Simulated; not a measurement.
Theory: DFT PBE, scalar-relativistic, plane waves, PAW. All cells share a 420 eV cutoff and Γ-centred k meshes spaced about 0.3 Å⁻¹ or finer (0.25 for metals, 2π included). No spin polarisation in the final relaxations.

All energies are static (0 K, no zero-point motion). All come from trial cells, and lower structures may exist.

Question: Which of these relaxed structures of ReP4Au3 is the lowest in energy?
A.

Space group P-43m (No. 215). a = 5.796 Å, b = 5.796 Å, c = 5.796 Å, α = 90.00°, β = 90.00°, γ = 90.00°
```
atom  site  symmetry       x       y       z
  Re    1a      -43m  0.0000  0.0000  0.0000
   P    4e       .3m  0.2332  0.2332  0.2332
  Au    3d     -42.m  0.0000  0.0000  0.5000
```

B.

Space group P-4m2 (No. 115). a = 3.794 Å, b = 3.794 Å, c = 11.631 Å, α = 90.00°, β = 90.00°, γ = 90.00°
| atom | site | symmetry | x | y | z |
| --- | --- | --- | --- | --- | --- |
| Re | 1a | -4m2 | 0.0000 | 0.0000 | 0.0000 |
| P | 2g | 2mm. | 0.0000 | 0.5000 | 0.6286 |
| P | 2g | 2mm. | 0.0000 | 0.5000 | 0.1088 |
| Au | 2f | 2mm. | 0.5000 | 0.5000 | 0.7557 |
| Au | 1d | -4m2 | 0.0000 | 0.0000 | 0.5000 |

Answer: A. It has space group P-43m (No. 215); the next, B, with Re and Au ordered on zinc blende sites, space group P-4m2 (No. 115), lies 117 meV/atom higher. Counting P atoms around Au and Re (those within 1.25 times the shortest such distance or 1.15 times the sum of covalent radii, 1.27 where that leaves under three), the lowest and the next both have Re 4, Au 4. Even the lowest lies +0.06 eV/atom against the elements.

Spin–orbit coupling, which can matter for Au and Re, is left out. With atoms moved at random, P-43m came back. Without a clear test, and held by symmetry: P-4m2.

Some structure types and database cells were kept out of the candidates from the start, so a known form may be missing.

Time and hardware: 4 of the runs behind this (PBE cell relaxation; inputs of 8 atoms) needed 4.6 to 74 s of wall time each, on one thread of AMD EPYC 9R45 (Zen 5). Launch command: `dft run input.yaml --threads 1 --pin off --max-ram 2560MiB --backend cpu --events-out ev --progress --plain --runs-dir out`. The hosts were shared, and the program was a development build.
